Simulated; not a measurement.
Relaxing TiSb2

Computed with an electronic-structure code, DFT PBE, scalar-relativistic, plane waves, PAW. Cutoff 420 eV, Γ-centred k mesh, Gaussian smearing, no spin polarisation in the final step.

The start puts TiSb2 on the Fe2P structure type (P-62m, No. 189), with Ti in place of P, Sb in place of Fe, at a guessed volume.

```
CELL_PARAMETERS angstrom
7.07532 0.00000 0.00000
-3.53766 6.12741 0.00000
0.00000 0.00000 4.13781
ATOMIC_POSITIONS crystal
Ti 0.33333 0.66667 0.00000
Ti 0.66667 0.33333 0.00000
Ti 0.00000 0.00000 0.50000
Sb 0.25600 0.00000 0.00000
Sb 0.74399 0.74399 0.00000
Sb 0.00000 0.25600 0.00000
Sb 0.58901 0.00000 0.50000
Sb 0.41099 0.41099 0.50000
Sb 0.00000 0.58901 0.50000
```

Cell and atoms relax at zero pressure; the relaxation can't lower the symmetry of the start. After a coarse first stage the cell is made exact in the group found at 0.06 Å.

Formation energies are uncorrected and refer to the elements' standard structures at the same level.

Task: What does it relax into?

Result: It keeps P-62m (No. 189). The result has the Fe2P structure. Conventional cell: a = 7.887 Å, c = 3.724 Å. Around Ti on Wyckoff site c (2 atoms of the primitive cell) lie 9 Sb at 2.93–3.05 Å and 2 Ti at 3.72 Å; around Ti on Wyckoff site b (1 atom of the primitive cell) lie 6 Sb at 2.81 Å and 3 Sb at 3.15 Å; Sb on Wyckoff site f (3 atoms of the primitive cell) has 4 Ti at 2.81–2.93 Å and 2 Sb at 3.23 Å (next Sb at 3.34 Å); around Sb on Wyckoff site g (3 atoms of the primitive cell) lie 5 Ti at 3.05–3.15 Å, 6 Sb at 3.23–3.34 Å and 2 Sb at 3.72 Å.

```cif
data_structure
_symmetry_space_group_name_H-M 'P-62m'
_symmetry_Int_Tables_number 189
_cell_length_a 7.8865
_cell_length_b 7.8865
_cell_length_c 3.7245
_cell_angle_alpha 90.000
_cell_angle_beta 90.000
_cell_angle_gamma 120.000
_cell_volume 200.62
loop_
_atom_site_label
_atom_site_type_symbol
_atom_site_symmetry_multiplicity
_atom_site_Wyckoff_symbol
_atom_site_fract_x
_atom_site_fract_y
_atom_site_fract_z
_atom_site_occupancy
Ti1 Ti 2 c 0.33333 0.66667 0.00000 1
Ti2 Ti 1 b 0.00000 0.00000 0.50000 1
Sb1 Sb 3 f 0.26682 0.00000 0.00000 1
Sb2 Sb 3 g 0.60069 0.00000 0.50000 1
```

Task: What are its volume, energy, density and gap?

Result: The volume per atom is 22.29 Å³ and the density is 7.24 g/cm³. The energy over the elements is -0.22 eV/atom and the gap on the 6×6×10 mesh is 0 eV (a metal).

The final run used a 6×6×10 mesh on its 9-atom cell and 0.10 eV smearing. For metals, differences of a few meV/atom aren't resolved. Spin–orbit coupling is left out. Symmetry constrained the relaxation, so the result can be a saddle point.

Cost: 4 runs of about 11 core-minutes in all, on Intel Xeon Platinum 8259CL (Skylake/Cascade Lake) (shared hosts).